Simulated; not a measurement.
**Energy ranking of SiGe4W structures**

Method: DFT PBE, scalar-relativistic, plane waves, PAW. Settings: cutoff 420 eV, Γ-centred meshes spaced at most about 0.3 Å⁻¹, and about 0.25 Å⁻¹ or finer for metals (2π included), Gaussian smearing. No spin polarisation.

Formation energies are uncorrected and refer to the elements' standard structures at the same level.

Temperature and zero-point effects are left out. The comparison covers the computed candidates alone. These runs have no spin–orbit coupling, which can matter for W.

Invented guesses were relaxed alike, and ends that match in structure were merged. ΔE counts from the first row. Coordination counts Ge or Si atoms around W (for each partner element, those within 1.25 times its shortest distance or 1.15 times the sum of covalent radii, where it is the nearest in units of that sum or under 1.3; a plus sign parts groups by distance over the sum of covalent radii). The ends were matched against large subsets of the Crystallography Open Database and the Materials Project, so a missing match doesn't prove that a structure is unreported.

| # | reached from | type and space group | atoms | Å³/atom | coordination | ΔE (meV/atom) | gap on mesh (eV) | in databases |
| --- | --- | --- | --- | --- | --- | --- | --- | --- |
| 1 | MnFeSi4 type (P4/mmm) | P4/mmm (No. 123) | 6 | 18.6 | W 8 | 0 | 0.00 | no match |
| 2 | ZrTiS4 type (P-3m1) | P-3m1 (No. 164) | 6 | 17.8 | W 6 | 53 | 0.00 | no match |
| 3 | a relaxed cell, shaken at random and relaxed again | P1 (No. 1) | 6 | 26.2 | W 7 | 110 | 0.00 | no match |
| 4 | TiNbB4 type (P6/mmm) | P6/mmm (No. 191) | 6 | 17.0 | W 2+12 | 127 | 0.00 | no match |
| 5 | NbVO4 type (Cmmm) | Cmmm (No. 65) | 6 | 21.8 | W 6 | 142 | 0.00 | no match |
| 6 | CePrAl4 type (F-43m) | F-43m (No. 216) | 6 | 17.6 | W 16 | 503 | 0.00 | no match |
| 7 | AlTlF4 type (P4/mmm) | P4/mmm (No. 123) | 6 | 27.8 | W 6 | 556 | 0.00 | no match |

The lowest: Space group P4/mmm (No. 123), tetragonal, a = 3.191 Å, c = 10.979 Å. Si is surrounded by 8 Ge at 2.69 Å and 4 Si at 3.19 Å; Ge on its first site is surrounded by 1 Ge at 2.58 Å, 4 Si at 2.69 Å, 1 Ge at 2.93 Å and 4 Ge at 3.19 Å; Ge on its second site has 1 Ge at 2.58 Å, 4 W at 2.68 Å, 1 Ge at 2.89 Å and 4 Ge at 3.19 Å; around W lie 8 Ge at 2.68 Å and 4 W at 3.19 Å. Its energy over the elements is +0.38 eV/atom. It can't be a ground state, since the elements alone are lower. An observed structure of this formula, if there is one, may be missing.

```
CELL_PARAMETERS angstrom
3.19051 0.00000 0.00000
0.00000 3.19051 0.00000
0.00000 0.00000 10.97943
ATOMIC_POSITIONS crystal
Si 0.00000 0.00000 0.50000
Ge 0.50000 0.50000 0.36640
Ge 0.50000 0.50000 0.86846
Ge 0.50000 0.50000 0.13154
Ge 0.50000 0.50000 0.63360
W 0.00000 0.00000 0.00000
```

The second: Space group P-3m1 (No. 164), trigonal, a = 3.380 Å, c = 10.812 Å. Si is surrounded by 6 Ge at 2.55 Å; Ge on its first site has 3 W at 2.63 Å and 3 Ge at 2.80 Å; Ge on its second site is surrounded by 3 Si at 2.55 Å and 3 Ge at 2.80 Å; W is surrounded by 6 Ge at 2.63 Å. Counting Ge or Si atoms around W, the first has W 8 and the second has W 6. The first holds Ge–Ge pairs (shortest 2.58 Å); in the second the shortest Ge–Ge distance is 2.80 Å, near bonding range too. Shaken at random and relaxed again, row 7 falls into row 3, 0.45 eV/atom lower, so it is a saddle point or a shallow minimum. Cells without such a test can be saddle points.

```cif
data_structure
_symmetry_space_group_name_H-M 'P 1'
_symmetry_Int_Tables_number 1
_cell_length_a 3.3805
_cell_length_b 3.3805
_cell_length_c 10.8119
_cell_angle_alpha 90.000
_cell_angle_beta 90.000
_cell_angle_gamma 120.000
_cell_volume 107.00
loop_
_atom_site_label
_atom_site_type_symbol
_atom_site_fract_x
_atom_site_fract_y
_atom_site_fract_z
_atom_site_occupancy
Si1 Si 0.00000 0.00000 0.50000 1
Ge1 Ge 0.66667 0.33333 0.83696 1
Ge2 Ge 0.66667 0.33333 0.34849 1
Ge3 Ge 0.33333 0.66667 0.65151 1
Ge4 Ge 0.33333 0.66667 0.16304 1
W1 W 0.00000 0.00000 0.00000 1
```

Some candidate types were left out of the draw beforehand, so a known form may be missing.
